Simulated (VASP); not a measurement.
# SrHfO3 in VASP: one cell, several levels of theory, part 2 of 2

The system is SrHfO3, a lower-symmetry cell derived from the cubic perovskite prototype, a generated structure that needn't be the ground state.

VASP 6.6.1, plane waves, PAW. The steps go on from the part before.

## 3. r2SCAN

INCAR

```
ENCUT = 520.000000
SIGMA = 0.010000
EDIFF = 1.00e-07
ALGO = Normal
METAGGA = R2SCAN
PREC = Accurate
IBRION = -1
ISIF = 2
ISMEAR = 0
NBANDS = 27
NELM = 120
NSW = 0
LASPH = .TRUE.
LCHARG = .FALSE.
LWAVE = .FALSE.
LREAL = .FALSE.
```

KPOINTS

```
KPOINTS created by Atomic Simulation Environment
0
Gamma
6 6 6
0 0 0
```

KPOINTS_OPT

```
special points
4
Reciprocal
0.0000000000 0.0000000000 0.0000000000 1
0.0000000000 0.5000000000 0.0000000000 1
0.5000000000 0.5000000000 0.0000000000 1
0.5000000000 0.5000000000 0.5000000000 1
```

POSCAR

```
Sr Hf O
 1.0000000000000000
     3.9533392135000001    0.0000000000000000    0.0000000000000000
     0.0000000000000000    4.1180616807000003    0.0000000000000000
     0.0000000000000000    0.0000000000000000    4.1180616807000003
 Sr  Hf  O
   1   1   3
Cartesian
  0.0000000000000000  0.0000000000000000  0.0000000000000000
  1.9766696067500005  2.0590308403500006  2.0590308403500006
  1.9766696067500005  2.0590308403500006  0.0000000000000000
  1.9766696067500005  0.0000000000000000  2.0590308403500006
  0.0000000000000000  2.0590308403500006  2.0590308403500006
```

OSZICAR:

```text
N       E                     dE             d eps       ncg     rms          rms(c)
DAV:   1     0.153653115987E+03    0.15365E+03   -0.21977E+04  2160   0.143E+03
DAV:   2    -0.102849086587E+03   -0.25650E+03   -0.24838E+03  2652   0.338E+02
DAV:   3    -0.114577490665E+03   -0.11728E+02   -0.11668E+02  2961   0.668E+01
DAV:   4    -0.114942441008E+03   -0.36495E+00   -0.36430E+00  3375   0.902E+00
DAV:   5    -0.114945494945E+03   -0.30539E-02   -0.30538E-02  2718   0.841E-01    0.769E+01
DAV:   6    -0.961775236947E+02    0.18768E+02   -0.19293E+01  2812   0.270E+01    0.564E+01
DAV:   7    -0.965422748992E+02   -0.36475E+00   -0.27999E+00  2723   0.962E+00    0.253E+01
DAV:   8    -0.965625213550E+02   -0.20246E-01   -0.10085E+00  2524   0.619E+00    0.756E+00
DAV:   9    -0.965215846698E+02    0.40937E-01   -0.34059E-01  2511   0.323E+00    0.191E+00
DAV:  10    -0.965181470374E+02    0.34376E-02   -0.17714E-02  2681   0.852E-01    0.916E-01
DAV:  11    -0.965181127482E+02    0.34289E-04   -0.20162E-03  2745   0.309E-01    0.843E-02
DAV:  12    -0.965181257957E+02   -0.13047E-04   -0.10868E-04  2792   0.715E-02    0.327E-02
DAV:  13    -0.965181324683E+02   -0.66726E-05   -0.19821E-05  3236   0.312E-02    0.953E-03
DAV:  14    -0.965181336934E+02   -0.12251E-05   -0.15582E-06  2837   0.811E-03    0.851E-03
DAV:  15    -0.965181333737E+02    0.31965E-06   -0.33066E-07  2515   0.340E-03    0.105E-03
DAV:  16    -0.965181334668E+02   -0.93107E-07   -0.26631E-08  1356   0.121E-03
   1 F= -.96518133E+02 E0= -.96518133E+02  d E =-.697389E-29
       N       E                     dE             ncg
DAV:   1     0.184577748770E+04   -0.40464E+04      216
DAV:   2     0.849592024610E+03   -0.99619E+03      261
DAV:   3     0.797134495507E+03   -0.52458E+02      304
DAV:   4     0.795851846812E+03   -0.12826E+01      328
DAV:   5     0.795836069075E+03   -0.15778E-01      288
DAV:   6     0.795835923130E+03   -0.14595E-03      336
DAV:   7     0.795835919557E+03   -0.35728E-05      296
DAV:   8     0.795835919542E+03   -0.14680E-07      240
```

Parts of OUTCAR:

```text
k-points           NKPTS =     40   k-points in BZ     NKDIM =     40   number of bands    NBANDS=     27

   NELECT =      38.0000    total number of electrons

   dimension x,y,z NGX =    30 NGY =   32 NGZ =   32
   dimension x,y,z NGXF=    60 NGYF=   64 NGZF=   64

  energy-cutoff  :      520.00
  volume of cell :       67.04
      direct lattice vectors                 reciprocal lattice vectors
     3.953339214  0.000000000  0.000000000     0.252950720  0.000000000  0.000000000
     0.000000000  4.118061681  0.000000000     0.000000000  0.242832691  0.000000000
     0.000000000  0.000000000  4.118061681     0.000000000  0.000000000  0.242832691

 k-points in reciprocal lattice and weights: KPOINTS created by Atomic Simulation Env
   0.00000000  0.00000000  0.00000000       0.005
   0.16666667  0.00000000  0.00000000       0.009
   0.33333333  0.00000000  0.00000000       0.009
   0.50000000  0.00000000  0.00000000       0.005
   0.00000000  0.16666667  0.00000000       0.019
   0.16666667  0.16666667  0.00000000       0.037
   0.33333333  0.16666667  0.00000000       0.037
   0.50000000  0.16666667  0.00000000       0.019
[... 32 more k-points ...]

 E-fermi :   2.4268

 k-point     1 :       0.0000    0.0000    0.0000
  band No.  band energies     occupation
      1     -32.0270      2.00000
      2     -27.0203      2.00000
      3     -26.9585      2.00000
      4     -26.9585      2.00000
      5     -15.7875      2.00000
      6     -15.1301      2.00000
      7     -14.9619      2.00000
      8     -13.3861      2.00000
      9     -13.3861      2.00000
     10     -13.3480      2.00000
     11       0.1632      2.00000
     12       0.1632      2.00000
     13       0.4681      2.00000
     14       1.1990      2.00000
     15       1.1990      2.00000
     16       1.3274      2.00000
     17       2.0037      2.00000
     18       2.0037      2.00000
     19       2.1563      2.00000
     20       6.5837      0.00000
     21       6.8196      0.00000
     22       6.8196      0.00000
     23       7.7825      0.00000
     24       8.0812      0.00000
     25       8.1298      0.00000
     26      11.6548      0.00000
     27      11.6578      0.00000

 k-point     2 :       0.1667    0.0000    0.0000
  band No.  band energies     occupation
      1     -32.0233      2.00000
      2     -27.0938      2.00000
      3     -26.9563      2.00000
      4     -26.9563      2.00000
      5     -15.6705      2.00000
      6     -15.0126      2.00000
      7     -14.9531      2.00000
      8     -13.3785      2.00000
      9     -13.3785      2.00000
     10     -13.2350      2.00000
     11      -0.0005      2.00000
     12       0.0961      2.00000
     13       0.0961      2.00000
     14       0.9019      2.00000
     15       0.9019      2.00000
     16       1.1073      2.00000
     17       1.2677      2.00000
     18       1.9159      2.00000
     19       1.9159      2.00000
     20       6.7263      0.00000
     21       7.5704      0.00000
     22       7.5704      0.00000
     23       8.2469      0.00000
     24       8.5925      0.00000
     25       8.6604      0.00000
     26      11.3836      0.00000
     27      11.8080      0.00000

 k-point     3 :       0.3333    0.0000    0.0000
  band No.  band energies     occupation
      1     -32.0161      2.00000
      2     -27.2347      2.00000
      3     -26.9517      2.00000
      4     -26.9517      2.00000
      5     -15.7382      2.00000
      6     -14.9353      2.00000
      7     -14.3804      2.00000
      8     -13.3632      2.00000
      9     -13.3632      2.00000
     10     -13.0387      2.00000
     11      -1.4402      2.00000
     12      -0.0405      2.00000
     13      -0.0405      2.00000
     14       0.3617      2.00000
     15       0.3899      2.00000
     16       0.3899      2.00000
     17       0.7204      2.00000
     18       1.8182      2.00000
     19       1.8182      2.00000
     20       7.0712      0.00000
     21       9.1407      0.00000
     22       9.1407      0.00000
     23       9.2606      0.00000
     24       9.5222      0.00000
     25      10.1339      0.00000
     26      10.6587      0.00000
     27      11.9163      0.00000

 k-point     4 :       0.5000    0.0000    0.0000
  band No.  band energies     occupation
      1     -32.0124      2.00000
      2     -27.3023      2.00000
      3     -26.9494      2.00000
      4     -26.9494      2.00000
      5     -15.8095      2.00000
      6     -14.9266      2.00000
      7     -13.9692      2.00000
      8     -13.3556      2.00000
      9     -13.3556      2.00000
     10     -12.9522      2.00000
     11      -2.2685      2.00000
     12      -0.1091      2.00000
     13      -0.1091      2.00000
     14       0.1040      2.00000
     15       0.1687      2.00000
     16       0.1687      2.00000
     17       0.5470      2.00000
     18       1.7850      2.00000
     19       1.7850      2.00000
     20       7.2930      0.00000
     21       9.8360      0.00000
     22      10.0052      0.00000
     23      10.1720      0.00000
     24      10.1720      0.00000
     25      10.2622      0.00000
     26      11.4491      0.00000
     27      11.6828      0.00000

 k-point     5 :       0.0000    0.1667    0.0000
  band No.  band energies     occupation
      1     -32.0248      2.00000
      2     -27.0190      2.00000
      3     -27.0035      2.00000
      4     -26.9572      2.00000
      5     -15.8042      2.00000
      6     -15.0920      2.00000
      7     -14.8345      2.00000
      8     -13.3817      2.00000
      9     -13.3431      2.00000
     10     -13.2730      2.00000
     11      -0.1835      2.00000
     12       0.1260      2.00000
     13       0.4191      2.00000
     14       0.9589      2.00000
     15       1.0165      2.00000
     16       1.0907      2.00000
     17       1.2140      2.00000
     18       1.9259      2.00000
     19       2.0844      2.00000
     20       6.9369      0.00000
     21       7.2301      0.00000
     22       7.4462      0.00000
     23       8.1718      0.00000
     24       8.4853      0.00000
     25       8.7048      0.00000
     26      11.3596      0.00000
     27      11.7871      0.00000

 k-point     6 :       0.1667    0.1667    0.0000
  band No.  band energies     occupation
      1     -32.0210      2.00000
      2     -27.0929      2.00000
      3     -27.0016      2.00000
      4     -26.9549      2.00000
      5     -15.6285      2.00000
      6     -14.9965      2.00000
      7     -14.8476      2.00000
      8     -13.3734      2.00000
      9     -13.3242      2.00000
     10     -13.2007      2.00000
     11      -0.4081      2.00000
     12       0.0500      2.00000
     13       0.0842      2.00000
     14       0.4080      2.00000
     15       0.7168      2.00000
     16       1.1122      2.00000
     17       1.2534      2.00000
     18       1.5107      2.00000
     19       1.8010      2.00000
     20       7.3542      0.00000
     21       7.6761      0.00000
     22       7.8447      0.00000
     23       8.6564      0.00000
     24       9.0459      0.00000
     25       9.1113      0.00000
     26      11.2828      0.00000
     27      11.8917      0.00000

 k-point     7 :       0.3333    0.1667    0.0000
  band No.  band energies     occupation
      1     -32.0134      2.00000
      2     -27.2345      2.00000
      3     -26.9979      2.00000
      4     -26.9504      2.00000
      5     -15.5970      2.00000
      6     -14.8389      2.00000
      7     -14.4494      2.00000
      8     -13.3565      2.00000
      9     -13.2903      2.00000
     10     -13.0573      2.00000
     11      -1.4550      2.00000
     12      -0.7842      2.00000
     13      -0.1124      2.00000
     14       0.0093      2.00000
     15       0.2745      2.00000
     16       0.6170      2.00000
     17       1.1746      2.00000
     18       1.3829      2.00000
     19       1.6676      2.00000
     20       7.6632      0.00000
     21       8.9631      0.00000
     22       9.1986      0.00000
     23       9.6850      0.00000
     24      10.0656      0.00000
     25      10.2657      0.00000
     26      10.8474      0.00000
     27      11.9718      0.00000

[... the tables of k-points 8 to 40 left out ...]

  Total        6.9110486      0.7665746      0.7665746      0.0000000      0.0000000      0.0000000
  in kB      165.1599554     18.3195674     18.3195674      0.0000000      0.0000000      0.0000000
  external PRESSURE =      67.2663634 kB  Pullay stress =       0.0000000 kB

 POSITION                                       TOTAL-FORCE (eV/Angst)
 -----------------------------------------------------------------------------------
      0.00000      0.00000      0.00000         0.000000      0.000000      0.000000
      1.97667      2.05903      2.05903         0.000000      0.000000      0.000000
      1.97667      2.05903      0.00000         0.000000      0.000000      0.000000
      1.97667      0.00000      2.05903         0.000000      0.000000      0.000000
      0.00000      2.05903      2.05903         0.000000      0.000000      0.000000
 -----------------------------------------------------------------------------------
    total drift:                                0.000000      0.000000     -0.000000

  FREE ENERGIE OF THE ION-ELECTRON SYSTEM (eV)
  ---------------------------------------------------
  free  energy   TOTEN  =       -96.5181334668 eV

  energy  without entropy=      -96.5181334668  energy(sigma->0) =      -96.51813347
```

The levels at the points of KPOINTS_OPT are read from vasprun.xml.

Near the gap, in eV above the top of the last filled band v; c is the band after it:

| point | v−1 | v | c | c+1 |
| --- | --- | --- | --- | --- |
| Γ | -0.35 | -0.19 | 4.23 | 4.47 |
| X | -0.54 | -0.39 | 5.03 | 7.09 |
| M | -1.01 | -0.08 | 7.15 | 7.54 |
| R | 0.00 | 0.00 | 6.85 | 7.03 |

r2SCAN gives an indirect gap of 4.23 eV, from R to Γ; the least direct gap is 4.43 eV. The pressure is 6.73 GPa; the forces vanish within 0.01 eV/Å.

## 4. Results

The summary covers parts 1 to 2.

```
 level  gap (eV)  pressure (GPa)
   PBE      3.68           10.85
r2SCAN      4.23            6.73
```

What this shows: The gap spans 3.68 eV (PBE) to 4.23 eV (r2SCAN). Spin-orbit coupling is left out, though the cell holds Hf (Z = 72); in an element this heavy it can shift bands and gaps by tenths of an eV. The pressure is highest with PBE (10.9 GPa) and lowest with r2SCAN (6.7 GPa), which orders the cells that they would relax to.
